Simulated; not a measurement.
SbSe5, before and after

This trial cell of SbSe5 was written down by chemical analogy (P-3m1, No. 164). Its size is a guess.

start:

Space group P-3m1 (No. 164). a = 3.950 Å, b = 3.950 Å, c = 12.080 Å, α = 90.00°, β = 90.00°, γ = 120.00°
```
atom  site  symmetry       x       y       z
  Sb    1a      -3m. 0.0000  0.0000  0.0000
  Se    2d       3m. 0.3333  0.6667  0.1550
  Se    2d       3m. 0.3333  0.6667  0.6650
  Se    1b      -3m. 0.0000  0.0000  0.5000
```

Theory: DFT PBE, scalar-relativistic, plane waves, PAW. Cutoff 420 eV, Gaussian smearing, Γ-centred meshes. Cell and atoms relax first on a coarse mesh, the cell is then made exact in the group found at 0.06 to 0.08 Å, and last on a converged mesh; the steps can't lower the symmetry of their start. No spin polarisation.

end:

Space group P-3m1 (No. 164). a = 3.826 Å, b = 3.826 Å, c = 13.277 Å, α = 90.00°, β = 90.00°, γ = 120.00°
```tsv
atom	site	symmetry	x	y	z
Sb	1a	-3m.	0.0000	0.0000	0.0000
Se	2d	3m.	0.3333	0.6667	0.1281
Se	2d	3m.	0.3333	0.6667	0.6159
Se	1b	-3m.	0.0000	0.0000	0.5000
```

The symmetry stays P-3m1 (No. 164). The volume per atom grows by 3.1 %, from 27.2 to 28.1 Å³. The shortest distance goes from 2.95 Å (Sb–Se) to 2.69 Å (Se–Se). The ratio c/a of the conventional cell changes by a factor of 1.13.

| Item | Value |
| --- | --- |
| Volume per atom | 28.1 Å³ |
| Density | 5.1 g/cm³ |
| Formation energy | +0.01 eV/atom |
| Gap on the 12×12×4 mesh of the 6-atom cell | 0 eV (a metal) |

The zero of energy is the elements' standard structures at the same level; no fitted shifts are applied. The formation energy is too near zero to say whether this cell lies below the elements.

The last run used Gaussian smearing of 0.10 eV. For metals, differences of a few meV/atom aren't resolved. No dispersion correction is applied, so the spacing and binding between layers, chains or molecules are poorly described. Spin–orbit coupling, which can matter for Sb, is left out. An odd number of electrons in the primitive cell allows no gap without spin; a larger cell or a magnetic state could open one. The reference form of Se is held partly by dispersion forces, which this level lacks. A structure relaxed within its symmetry needn't be a true minimum.

Cost: 3 of the runs behind this (PBE cell relaxation; inputs of 6 atoms) took 31 s to 6 min of wall time each, on one thread of AMD EPYC 7R43 (Zen 3). Launch command: `dft run input.yaml --threads 1 --pin off --max-ram 2560MiB --backend cpu --events-out ev --progress --plain --runs-dir out`. The hosts were shared, so the times are rough. The program was a development build.
